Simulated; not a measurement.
What DFT gives for LaCu2Si2

```
La Si Cu
1.0
     0.00000    3.98455    0.00000
     3.98455    0.00000    0.00000
     1.99227    1.99227   -5.31273
La Si Cu
1 2 2
Cartesian
  0.0000 0.0000 0.0000
  1.9923 1.9923 -1.3601
  3.9845 3.9845 -3.9527
  1.9923 3.9845 -2.6564
  3.9845 1.9923 -2.6564
```

Single point with PBE, no spin polarisation. Cutoff 420 eV, PAW datasets, 9×9×9 Γ-centred k mesh, fermi-dirac filling (width 0.1 eV).

Problem. How is the charge shared?

Solution. Bader charges in e: La +1.37, Si -0.42, Cu -0.27. In the mean La gives up most and Si takes most.

Problem. Is it stable against the elements?

Solution. -0.53 eV an atom against the elements' usual phases (free molecules for gases, crystals otherwise, with no correction for O₂ or N₂), so it is bound against them; other compounds may still compete. Relaxing would lower it.

Problem. Is there a gap?

Solution. It is a metal, with about 1.3 states/eV a cell as the mean within 0.25 eV of the Fermi level, mostly Si p (36 %), La d (34 %) and Cu d (14 %).

Problem. Which atom feels the largest force, and which way?

Solution. The largest is on Si2 (and as large on other atoms): 0.72 eV/Å, components (0.00, 0.00, 0.72). It makes 123° with the line to a nearest neighbour, Cu4 at 2.38 Å.

Origin: a known structure type with other elements, at an estimated volume, so it need not be a known compound. Caveats: f levels without a U or exact exchange are poorly placed.

Cost: the run behind this (5 atoms in its input) took 56 s on one thread (processor not recorded). The program was a development build.
